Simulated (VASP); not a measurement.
# NaH, molecular dynamics at constant energy: which settings are enough?

NaH, Fm-3m (no. 225), 24 atoms in the cell. PBE, molecular dynamics; PAW potentials Na_pv, H (PBE set). VASP 6.6.1.

Wanted: spread of the conserved energy within 0.5 meV/atom.

Ensemble: NVE; Starting temperature (K): 1000; Hydrogen mass (amu): natural.

POSCAR:
```
NaH
1.0
    0.0000000000      4.8800000000      4.8800000000
    4.8800000000      0.0000000000      4.8800000000
    7.3200000000      7.3200000000      0.0000000000
Na H
12 12
Direct
    0.0000000000      0.0000000000      0.0000000000
    0.0000000000      0.0000000000      0.3333333333
    0.0000000000      0.0000000000      0.6666666667
    0.0000000000      0.5000000000      0.0000000000
    0.0000000000      0.5000000000      0.3333333333
    0.0000000000      0.5000000000      0.6666666667
    0.5000000000      0.0000000000      0.0000000000
    0.5000000000      0.0000000000      0.3333333333
    0.5000000000      0.0000000000      0.6666666667
    0.5000000000      0.5000000000      0.0000000000
    0.5000000000      0.5000000000      0.3333333333
    0.5000000000      0.5000000000      0.6666666667
    0.2500000000      0.2500000000      0.1666666667
    0.2500000000      0.2500000000      0.5000000000
    0.2500000000      0.2500000000      0.8333333333
    0.2500000000      0.7500000000      0.1666666667
    0.2500000000      0.7500000000      0.5000000000
    0.2500000000      0.7500000000      0.8333333333
    0.7500000000      0.2500000000      0.1666666667
    0.7500000000      0.2500000000      0.5000000000
    0.7500000000      0.2500000000      0.8333333333
    0.7500000000      0.7500000000      0.1666666667
    0.7500000000      0.7500000000      0.5000000000
    0.7500000000      0.7500000000      0.8333333333
```

## Time step (fs)

| Time step (fs) | Spread of the conserved energy (meV/atom) | Time (s) |
|---|---|---|
| 3 | 2.65 | 66 |
| 2 | 1.20 | 92 |
| 1.5 | 0.68 | 108 |
| 1 | 0.29 | 147 |
| 0.75 | 0.16 | 179 |
| 0.5 | 0.07 | 222 |
| 0.25 (reference) | 0.04 | 386 |

## Question

The rows run from the loosest to the tightest. For each series: choose the loosest value from which every tighter one stays within the tolerance.

## Answer

- Time step (fs): 1

## All choices together

| Input | Spread of the conserved energy (meV/atom) | Time (s) |
|---|---|---|
| chosen settings | 0.29 | 147 |
| reference settings throughout | 0.04 | 386 |

The tolerance is met.

## The input

INCAR:
```
SYSTEM = NaH
ALGO = Normal
ANDERSEN_PROB = 0.0
EDIFF = 1E-6
ENCUT = 260
GGA = PE
IBRION = 0
ISIF = 2
ISMEAR = 0
ISYM = 0
KPAR = 2
LASPH = .True.
LCHARG = .False.
LREAL = Auto
LWAVE = .False.
MDALGO = 1
NCORE = 2
NELM = 60
NELMIN = 4
NSW = 40
POTIM = 1.0
PREC = Normal
RANDOM_SEED = 788014 0 0
SIGMA = 0.05
TEBEG = 1000
```

KPOINTS:
```
k-points
0
Monkhorst-Pack
  2 2 1
```

Commands:
```
cat potpaw_PBE.64/Na_pv/POTCAR potpaw_PBE.64/H/POTCAR > POTCAR
mpirun -np 4 vasp_std > vasp.out
```

Limits: 40 fs of 24 atoms are too short for converged averages; so short a run can't show a slow drift of the energy.

The chosen input took VASP 6.6.1 147 s on 4 cores (Intel Xeon Platinum 8259CL @ 2.50GHz (Skylake/Cascade Lake)), a shared host.

## An input that fails: time step far too long

It runs to its end, but against the unchanged starting input it is off by 8.43 meV/atom in the spread of the conserved energy.

Changes against the starting input:
```
- NSW = 80
- POTIM = 0.5
+ NSW = 20
+ POTIM = 5
```
